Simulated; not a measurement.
# YSe (rocksalt structure)

Method: PBE, scalar-relativistic; no spin polarisation; PAW, 420 eV, 10×10×10 k-mesh, Gaussian smearing of 0.05 eV; PAW files: the program's generated set soft_2.

```cif
data_structure
_symmetry_space_group_name_H-M 'P 1'
_symmetry_Int_Tables_number 1
_cell_length_a 4.0799
_cell_length_b 4.0799
_cell_length_c 4.0799
_cell_angle_alpha 60.000
_cell_angle_beta 60.000
_cell_angle_gamma 60.000
_cell_volume 48.02
loop_
_atom_site_label
_atom_site_type_symbol
_atom_site_fract_x
_atom_site_fract_y
_atom_site_fract_z
_atom_site_occupancy
Y1 Y 0.50000 0.50000 0.50000 1
Se1 Se 0.00000 0.00000 0.00000 1
```

The start was a prototype's sites filled with these elements; the Crystallography Open Database holds the compound in this structure.

The cell is relaxed to zero pressure at this level.

Path: Γ–X–U | K–Γ–L–W–X, with Γ = (0.000, 0.000, 0.000), X = (0.500, 0.000, 0.500), U = (0.625, 0.250, 0.625), K = (0.375, 0.375, 0.750), L = (0.500, 0.500, 0.500), W = (0.500, 0.250, 0.750) in reciprocal vectors of the calculation's cell.

Task: Is it a metal or an insulator, and if it has a gap, where are the band edges on this path?

Result: A metal: bands cross the Fermi level.

Bands as a text map, energy in eV from the Fermi level (dashes), each leg drawn with the same width:
```
  4.86 |   *             *               * *            
  4.57 |     *          **           *    *       *     
  4.29 |              **   *              *             
  4.00 |             *                                  
  3.71 |                * **        *      *       *    
  3.43 |      *    **               *                   
  3.14 |  *   *****   **    *      * *    *** **********
  2.86 |     *   *******    *                *********  
  2.57 |         **  ****          *  *  * ***     * *  
  2.29 |    * ***   *   ***       *    ****   ***     **
  2.00 |     *    **                  *  *       ***    
  1.71 |    *  ***       *** *    *  * ** *      *  ****
  1.43 | * * **              *   *    *  *              
  1.14 |   **            ***     *  *     **    *       
  0.86 |  **                * *      *     *****        
  0.57 |***                * ****  **           *       
  0.29 |                    **    **                    
  0.00 |-*--------------*----*---**--------------*------
 -0.29 |**                    ***                       
 -0.57 |              **                          *     
 -0.86 |  *          *                                  
 -1.14 |   *        *                              *    
 -1.43 |    *      *                                *   
 -1.71 |          *                                     
 -2.00 |     *****                                   ***
 -2.29 |                                                
 -2.57 |                                                
 -2.86 |                                                
        Γ      X      UK       Γ       L       W       X
```

With 27 valence electrons in the calculation's cell and no magnetic order, the bands, two electrons each, can't all be full or empty: band theory demands a metal. (Only strong correlation, outside this picture, could make a Mott insulator of it.) A formal count (Y³⁺, Se²⁻) leaves 1 electron a formula unit beyond the anions' closed shells. It goes into the bands above the anion p states, which fits the metal found.

Cost: 14 s on 2 threads of Intel(R) Xeon(R) Processor @ 2.70GHz, on a shared host, peak memory 0.39 GiB.

Spin polarisation wasn't tried. The relaxed cell is 4 % larger in volume than the cell of this structure in the Crystallography Open Database (23.19 Å³/atom, 1987).
